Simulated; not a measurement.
## Is this Al3InSb4 structure a true minimum?

The structure comes from a generated guess, relaxed at this level; another structure or a mixture of phases may lie lower.

Method: DFT PBE, scalar-relativistic, plane waves, PAW. Cutoff 420 eV; k points 6×6×4 on the computed 8-atom cell (Γ-centred); Gaussian smearing, width 0.02 eV; no spin polarisation.

The cell below (8 atoms, space group P-4m2 (No. 115)) is relaxed within its symmetry.

```yaml
crystal:
  lattice:
    - [4.47252, 0.00000, 0.00000]
    - [0.00000, 4.47252, 0.00000]
    - [0.00000, 0.00000, 12.64056]
  atoms:
    - { symbol: Al, position: [0.00000, 0.00000, 0.25753] }
    - { symbol: Al, position: [0.50000, 0.50000, 0.50000] }
    - { symbol: Al, position: [0.00000, 0.00000, 0.74247] }
    - { symbol: In, position: [0.50000, 0.50000, 0.00000] }
    - { symbol: Sb, position: [0.50000, 0.00000, 0.86220] }
    - { symbol: Sb, position: [0.00000, 0.50000, 0.13780] }
    - { symbol: Sb, position: [0.50000, 0.00000, 0.37882] }
    - { symbol: Sb, position: [0.00000, 0.50000, 0.62118] }
```

For the test it was strained at random (σ = 1.5 % a component), the atoms were moved at random (σ = 0.10 Å), and all was relaxed again on a coarse 4×4×1 mesh (in the run’s order of axes) with 0.10 eV smearing, with no symmetry imposed.

These runs have no spin–orbit coupling, which can matter for Sb.

Q: Does it come back?

A: It returns, within 1 meV/atom of the unmoved cell on that mesh and with the same symmetry when read at 0.1 Å (C2 at 0.01 Å, so small strains and shifts remain). So it is stable against the distortions that fit this cell and that this random move excites. Modes that don't fit the cell aren't tested.

Wall times with 8 atoms in the input, where recorded: PBE single point, 2.7 s; PBE cell relaxation (2 runs), 25 to 62 s each. They ran on one thread of AMD EPYC 9R45 (Zen 5). Launch command: `dft run input.yaml --threads 1 --pin off --max-ram 2560MiB --backend cpu --events-out ev --progress --plain --runs-dir out`. Each time covers all that its run computed. The hosts were shared, so the times are rough. The program was a development build.
